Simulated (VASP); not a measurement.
## ZrS$_{2}$ (fluorite), LDA single-point calculation: the unnamed code's output and VASP's

```
Zr S
1.0
     0.00000    3.12836    3.12836
     3.12836    0.00000    3.12836
     3.12836    3.12836    0.00000
Zr S
1 2
Cartesian
  0.0000 0.0000 0.0000
  1.5642 1.5642 1.5642
  4.6925 4.6925 4.6925
```

The unnamed code printed

```
SCF 1 converged in 6 iterations: F = -5820.558267 eV  dr2 = 3.18e-8
  greatest PAW one-centre occupation: 0.997 electrons in one spin orbital (limit 2), on the Zr atom at site 0 (counted from 0), in its partial waves of l = 0
NSCF: frozen V_eff on 8 k-points
SCF converged after 6 iterations
Free energy (F): -5820.558267 eV
Harris-Foulkes:  -5820.558267 eV  (|F-HF|=2.31e-8)
Internal energy: -5820.557347 eV  (E = F + TS)
E sigma→0 (E₀):  -5820.557807 eV
Entropy (-TS):   -0.000920 eV (-0.307 meV/atom)
Fermi energy:    9.697973 eV
--- Per-component energies (eV) ---
  E_band       = -129.486901
  E_kinetic    = 546.835216
  E_local      = -990.749606  (includes V_loc(G=0)·N_el)
  E_nonlocal   = 141.209813
  E_hartree    = 316.911922
  E_xc         = -353.853964
  E_vxc        = -367.159665  (∫ρ·V_xc dr)
  E_paw        = -3985.924338  (= ΣΔE_a)
  E_vpaw       = -93.440937  (= ΣTr[D̂ρ^β])
  E_aug_tail   = 0.000023  (compensation charges beyond the density's cutoff)
  E_ewald      = -1495.663209
  E_core_change = 0.676796  (= ΣΔE_core)
  E_smearing   = -0.000920  (= −TS)
  E_closure    = -0.000000  (closes the sum)
  Σ components = -5820.558267   (vs F -5820.558267, Δ=0.00e0)
--- Forces (eV/Å), atoms counted from 1 ---
  atom   1  Zr    -0.00000000    -0.00000000     0.00000000
  atom   2  S     -0.00000000    -0.00000000     0.00000000
  atom   3  S     -0.00000000    -0.00000000     0.00000000
  max |Σ_I F_I| component: 8.33e-17 eV/Å
--- Stress (GPa, compression-positive) ---
       -5.730847       0.000000       0.000000
        0.000000      -5.730847       0.000000
        0.000000      -0.000000      -5.730847
  P = ⅓ Tr σ = -5.7308 GPa (-57.308 kbar)
--- Band table (eV; the first three rows and the last of 29) ---
  k-point 0: bands = ["-40.4946", "-18.4978", "-18.4978", "-18.4978", "-4.6830", "-1.4124", "4.3411", "4.3411", "4.3411", "8.7700", "8.7700", "8.7700", "9.5422", "9.5422", "14.1666", "14.3831"]
  k-point 1: bands = ["-40.4942", "-18.5069", "-18.4990", "-18.4990", "-4.5520", "-1.6148", "4.4432", "4.4432", "4.6993", "8.1780", "8.1780", "8.3088", "10.0965", "10.0965", "12.9437", "13.7950"]
  k-point 2: bands = ["-40.4934", "-18.5286", "-18.5019", "-18.5019", "-4.1956", "-2.0703", "4.7117", "4.7117", "5.5084", "7.3564", "7.4926", "7.4926", "10.4504", "10.4504", "11.8818", "13.5746"]
  k-point 28: bands = ["-40.4916", "-18.5396", "-18.5396", "-18.5176", "-2.9714", "-2.9714", "3.8635", "4.0925", "6.3155", "6.3155", "7.6714", "9.5689", "10.3931", "10.7525", "12.0318", "12.0318"]
```

Each program uses its own PAW datasets. VASP's cell holds 24 valence electrons and the unnamed code's 24. LDA means the Perdew–Zunger form with relativistic exchange in VASP and the Perdew–Wang form in the unnamed code. The unnamed code's stress includes a Pulay correction; VASP's doesn't.

Problem. What does VASP give for the same cell and level of theory?

Solution. gap between bands v and c -0.16 eV (bands overlap: a metal); least direct gap 0.12 eV; pressure -5.7 GPa.

From OUTCAR

```
k-points           NKPTS =     29   k-points in BZ     NKDIM =     29   number of bands    NBANDS=     19

   NELECT =      24.0000    total number of electrons

   dimension x,y,z NGX =    36 NGY =   36 NGZ =   36
   dimension x,y,z NGXF=    72 NGYF=   72 NGZF=   72

  energy-cutoff  :      520.00
  volume of cell :       61.23
      direct lattice vectors                 reciprocal lattice vectors
     0.000000000  3.128364394  3.128364394    -0.159827928  0.159827928  0.159827928
     3.128364394  0.000000000  3.128364394     0.159827928 -0.159827928  0.159827928
     3.128364394  3.128364394  0.000000000     0.159827928  0.159827928 -0.159827928

 k-points in reciprocal lattice and weights: KPOINTS created by Atomic Simulation Env
   0.00000000  0.00000000  0.00000000       0.002
   0.12500000  0.00000000  0.00000000       0.016
   0.25000000  0.00000000  0.00000000       0.016
   0.37500000  0.00000000  0.00000000       0.016
   0.50000000  0.00000000  0.00000000       0.008
   0.12500000  0.12500000  0.00000000       0.012
   0.25000000  0.12500000  0.00000000       0.047
   0.37500000  0.12500000  0.00000000       0.047
   ...

 E-fermi :   7.0720

 k-point     1 :       0.0000    0.0000    0.0000
  band No.  band energies     occupation
      1     -42.9652      2.00000
      2     -21.0751      2.00000
      3     -21.0751      2.00000
      4     -21.0751      2.00000
      5      -7.2890      2.00000
      6      -4.0141      2.00000
      7       1.7134      2.00000
      8       1.7134      2.00000
      9       1.7134      2.00000
     10       6.1452      2.00000
     11       6.1452      2.00000
     12       6.1452      2.00000
     13       6.9141      1.99926
     14       6.9141      1.99926
     15      11.5654      0.00000
     16      11.7635      0.00000
     17      11.7635      0.00000
     18      11.9371      0.00000
     19      11.9865      0.00000

 k-point     2 :       0.1250    0.0000    0.0000
  band No.  band energies     occupation
      1     -42.9649      2.00000
      2     -21.0842      2.00000
      3     -21.0763      2.00000
      4     -21.0763      2.00000
      5      -7.1581      2.00000
      6      -4.2175      2.00000
      7       1.8154      2.00000
      8       1.8154      2.00000
      9       2.0726      2.00000
     10       5.5516      2.00000
     11       5.5516      2.00000
     12       5.6864      2.00000
     13       7.4701      0.00000
     14       7.4701      0.00000
     15      10.3292      0.00000
     16      11.1814      0.00000
     17      11.1814      0.00000
     18      12.1922      0.00000
     19      12.7675      0.00000

 k-point     3 :       0.2500    0.0000    0.0000
  band No.  band energies     occupation
      1     -42.9641      2.00000
      2     -21.1061      2.00000
      3     -21.0792      2.00000
      4     -21.0792      2.00000
      5      -6.8017      2.00000
      6      -4.6746      2.00000
      7       2.0839      2.00000
      8       2.0839      2.00000
      9       2.8840      2.00000
     10       4.7372      2.00000
     11       4.8660      2.00000
     12       4.8660      2.00000
     13       7.8243      0.00000
     14       7.8243      0.00000
     15       9.2626      0.00000
     16      10.9574      0.00000
     17      10.9574      0.00000
     18      13.5300      0.00000
     19      13.7161      0.00000

 k-point     4 :       0.3750    0.0000    0.0000
  band No.  band energies     occupation
      1     -42.9633      2.00000
      2     -21.1277      2.00000
      3     -21.0821      2.00000
      4     -21.0821      2.00000
      5      -6.3254      2.00000
      6      -5.1698      2.00000
      7       2.3935      2.00000
      8       2.3935      2.00000
      9       3.5621      2.00000
     10       3.9396      2.00000
     11       4.4246      2.00000
     12       4.4246      2.00000
     13       7.6207      0.00000
     14       7.6207      0.00000
     15       8.9960      0.00000
     16      11.2000      0.00000
     17      11.2000      0.00000
     18      13.3336      0.00000
     19      14.6394      0.00000

 k-point     5 :       0.5000    0.0000    0.0000
  band No.  band energies     occupation
      1     -42.9629      2.00000
      2     -21.1366      2.00000
      3     -21.0834      2.00000
      4     -21.0834      2.00000
      5      -5.9826      2.00000
      6      -5.5000      2.00000
      7       2.5380      2.00000
      8       2.5380      2.00000
      9       3.4795      2.00000
     10       3.9485      2.00000
     11       4.2755      2.00000
     12       4.2755      2.00000
     13       7.4442      0.00000
     14       7.4442      0.00000
     15       9.1369      0.00000
     16      11.3626      0.00000
     17      11.3626      0.00000
     18      12.8580      0.00000
     19      14.9270      0.00000

 ...

  Total       -2.1668261     -2.1668261     -2.1668261     -0.0000000     -0.0000000      0.0000000
  in kB      -56.6960279    -56.6960279    -56.6960279     -0.0000000     -0.0000000      0.0000000
  external PRESSURE =     -56.6960279 kB  Pullay stress =       0.0000000 kB

 POSITION                                       TOTAL-FORCE (eV/Angst)
 -----------------------------------------------------------------------------------
      0.00000      0.00000      0.00000        -0.000000      0.000000      0.000000
      1.56418      1.56418      1.56418         0.000000      0.000000      0.000000
      4.69255      4.69255      4.69255        -0.000000     -0.000000     -0.000000
 -----------------------------------------------------------------------------------
    total drift:                               -0.000000      0.000000      0.000000

  FREE ENERGIE OF THE ION-ELECTRON SYSTEM (eV)
  ---------------------------------------------------
  free  energy   TOTEN  =       -22.6814682353 eV

  energy  without entropy=      -22.6805589100  energy(sigma->0) =      -22.68101357
```

Cost: the LDA single point behind this (3 atoms in its input) took 18 s on one MPI rank of Intel Xeon 6975P-C. Command: `mpirun -np 1 vasp_std`. The host was shared, so the time is rough.
